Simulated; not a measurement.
A relaxed cell of Sn₅As is given with its symmetry left out. The cell was found from a proposed guess, not taken from experiment.

Computed with an electronic-structure code, DFT PBE, scalar-relativistic, plane waves, PAW. Cutoff 420 eV, Γ-centred mesh, Gaussian smearing, no spin polarisation.

```
Sn As
1.0
     4.18348    0.00000    0.00000
    -2.09174    3.62300    0.00000
     0.00000    0.00000   22.21732
Sn As
10 2
Cartesian
  0.0000 0.0000 8.2207
  0.0000 2.4153 10.1803
  2.0917 1.2077 6.3353
  0.0000 0.0000 2.3256
  0.0000 2.4153 4.4392
  0.0000 2.4153 15.8820
  0.0000 0.0000 13.9966
  2.0917 1.2077 12.0370
  0.0000 0.0000 19.8917
  2.0917 1.2077 17.7781
  2.0917 1.2077 0.9512
  0.0000 2.4153 21.2662
```

Formation energies are uncorrected and refer to the elements' standard structures at the same level. The references include grey tin.

Problem. Find its symmetry and describe it.

Solution. P-3m1 (No. 164). Conventional cell: a = 4.183 Å, c = 22.217 Å. Sn on its first site is surrounded by 6 Sn at 3.06–3.11 Å; Sn on its second site has 6 Sn at 3.05–3.11 Å; Sn on its third site is surrounded by 6 Sn at 3.06–3.07 Å; As is surrounded by 3 Sn at 2.78 Å and 3 As at 3.07 Å; 2 more sites not described.

Problem. What is its formation energy per atom?

Solution. +0.07 eV/atom. The separate elements lie lower, so it is unstable against them.

Problem. Is it a metal?

Solution. Yes, bands cross the Fermi level on the 12×12×2 mesh.

The last run used a 12×12×2 mesh (in the run's order of axes) for its 12-atom cell and Gaussian smearing of 0.10 eV. The reference form of As is held partly by dispersion forces, which this level lacks. Symmetry constrained the relaxation, so the result can be a saddle point. Another cell of the same search, in P3m1, lies 47 meV/atom lower, so this cell isn't the stable form at this level.

Run times: 3 of the runs behind this (PBE cell relaxation; inputs of 6 to 12 atoms) needed 90 s to 8.6 min of wall time each, on one thread of Intel Xeon at 2.7 GHz. Launch command: `dft run input.yaml --threads 1 --pin off --max-ram 2560MiB --backend cpu --events-out ev --progress --plain --runs-dir out`. The hosts were shared, and the program was a development build.
